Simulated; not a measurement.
Fluorite CdF2, relaxed with r2SCAN, was run in a PAW code under altered settings. All numbers are computed, without spin polarisation but where a row says otherwise.

```
CELL_PARAMETERS angstrom
0.00000 2.69418 2.69418
2.69418 0.00000 2.69418
2.69418 2.69418 0.00000
ATOMIC_POSITIONS crystal
Cd 0.00000 0.00000 0.00000
F 0.25000 0.25000 0.25000
F 0.75000 0.75000 0.75000
```

The base run's other keys:
```yaml
kpoints:
  mp_grid: { grid: [4, 4, 4] }
hamiltonian:
  xc: hse06
scf:
  occupations: { method: fixed }
  n_extra_bands: 4
```

It takes 12 iterations with 749 plane waves at 420 eV and 8 k points, and leaves a mean stress of +1.75 GPa. The gap over this mesh is 5.207 eV.

Outcomes, with energy and stress as changes against the base:
```tsv
setting	outcome	ΔF (meV/atom)	Δ mean stress (GPa)	gap on the mesh (eV)	iterations
hamiltonian.xc: lc_wpbe	converged	–	-1.1	10.861	14
PBE hybrid, exx coeff 1.0, unscreened	converged	–	-9.3	15.376	17
PBE hybrid, exx coeff 1.5, omega 0.1 1/Å	refused	–	–	–	–
PBE hybrid, exx coeff -0.2, omega 0.1 1/Å	refused	–	–	–	–
kpoints.mp_grid.grid: [2, 2, 2]	converged	+27	+0.5	5.318	12
scf.occupations: gaussian 0.001	converged	0.0	0.0	5.207	11
```
A dash marks a value that wasn't obtained or can't be compared. Stress is positive in compression.

- hamiltonian.xc: lc_wpbe. The mean stress moves by -1.1 GPa and the gap on the mesh by +5.654 eV (to 10.861). It's another functional on the same cell, so totals aren't comparable.
- PBE hybrid, exx coeff 1.0, unscreened. That is 100 % exact exchange, at all ranges, against HSE06's 25 % screened at 0.208 1/Å. The mean stress moves by -9.3 GPa and the gap on the mesh by +10.169 eV (to 15.376). Totals of different functionals aren't comparable.
- PBE hybrid, exx coeff 1.5, omega 0.1 1/Å. The program doesn't start. Error: invalid value for `hamiltonian.xc.exx.coeff`: must be finite and in (0, 1]; got 1.5
- PBE hybrid, exx coeff -0.2, omega 0.1 1/Å. The program doesn't start. Error: invalid value for `hamiltonian.xc.exx.coeff`: must be finite and in (0, 1]; got -0.2
- kpoints.mp_grid.grid: [2, 2, 2]. The free energy moves by +27 meV an atom, the mean stress by +0.5 GPa and the gap on the mesh by +0.111 eV (to 5.318). The gap changes mostly because other points are sampled; a mesh that misses a band edge overestimates it. The mesh is too coarse.

Within 1 meV an atom, 0.1 GPa and 0.005 eV of the base stay: scf.occupations: gaussian 0.001.

Spin-orbit coupling is left out.

The stress of a hybrid is loosely converged in these runs.

The meshes of the hybrids are coarse, so their gaps aren't converged to the digits shown.
